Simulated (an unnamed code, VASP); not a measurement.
B in VASP and in the unnamed code

File INCAR:

```
SYSTEM = B
  PREC = Accurate
  ENCUT = 600
  EDIFF = 1E-6
  ISMEAR = 0
  SIGMA = 0.1
  LREAL = .FALSE.
  LASPH = .TRUE.
  NELM = 60
  ALGO = Normal
  ISIF = 3
  LWAVE = .FALSE.
  LCHARG = .FALSE.
  GGA = PE
  IBRION = 2
  NSW = 90
  EDIFFG = -0.04
```

File KPOINTS:

```
regular mesh
0
G
  6 6 6
  0 0 0
```

The input POSCAR:

```
B
1.0
    2.9716332700      0.0000000000      0.0000000000
    0.0000000000      2.9716332700      0.0000000000
    0.0000000000      0.0000000000      2.9716332700
B
3
Direct
    0.5000000000      0.0000000000      0.0000000000
    0.0000000000      0.5000000000      0.0000000000
    0.0000000000      0.0000000000      0.5000000000
```

Input for the unnamed code:

```yaml
crystal:
  lattice:
    - [2.97163327, 0.0, 0.0]
    - [0.0, 2.97163327, 0.0]
    - [0.0, 0.0, 2.97163327]
  atoms:
    - { symbol: B, position: [0.5, 0.0, 0.0] }
    - { symbol: B, position: [0.0, 0.5, 0.0] }
    - { symbol: B, position: [0.0, 0.0, 0.5] }
basis:
  ecutwfc: 420
kpoints:
  mp_grid: { grid: [6, 6, 6] }
hamiltonian:
  xc: pbe
scf:
  occupations: { method: gaussian, width: 0.1 }
  lower_state_search: "off"
output:
  forces: true
  stress: true
  eigenvalues: true
relax:
  adjacent_minimum: "off"
  f_tol: 0.04
  max_steps: 70
  cell: { stress_tol: 0.4 }
```

Alike in both runs: task relaxation of cell and atoms; functional PBE; k mesh 6 × 6 × 6; occupations gaussian, width 0.1 eV; no spin polarisation.

|  | VASP | unnamed code |
| --- | --- | --- |
| version | VASP 6.6.1 | unnamed code |
| potentials or method | VASP PAW PBE potentials, release 64 (B) | scalar-relativistic, plane waves, PAW |
| plane-wave cutoff (eV) | 600 | 420 |
| valence electrons in the cell | 9 | 9 |

The unnamed code gave:

| Property | Result |
| --- | --- |
| gap on the k mesh at the Fermi level, each at its own relaxed structure (eV) | none |
| relaxed volume (Å³/atom) | 6.58 |
| relaxed cell length with the largest relative difference (Å) | 2.703 |
| energy change over the relaxation (meV/atom) | -348 |

Q: Which values does VASP return?

A: gap on the k mesh at the Fermi level, each at its own relaxed structure (eV): none; relaxed volume (Å³/atom): 6.57; relaxed cell length with the largest relative difference (Å): 2.701; energy change over the relaxation (meV/atom): -348.

A gap of «none» marks a metal or a gap that the smearing closes.

Caveats: the volume moved by over 15 % (VASP).

Time and hardware:

|  | VASP | unnamed code |
| --- | --- | --- |
| wall time | not given | 2.5 s |
| run on | 1 core | 1 thread |
| processor | Intel Xeon Platinum 8259CL (Skylake/Cascade Lake) | Arm Neoverse V1 |
| launch command | `mpirun -np 1 vasp_std > vasp.out` | `dft run input.yaml --threads 1 --pin off --max-ram 2560MiB --backend cpu --events-out ev --progress --plain --runs-dir out` |

Each time is that of a single run on a shared host, so it is rough. The unnamed code's time covers its whole relaxation, of 6 steps. The unnamed code was a development build. These times show the scale of the cost.
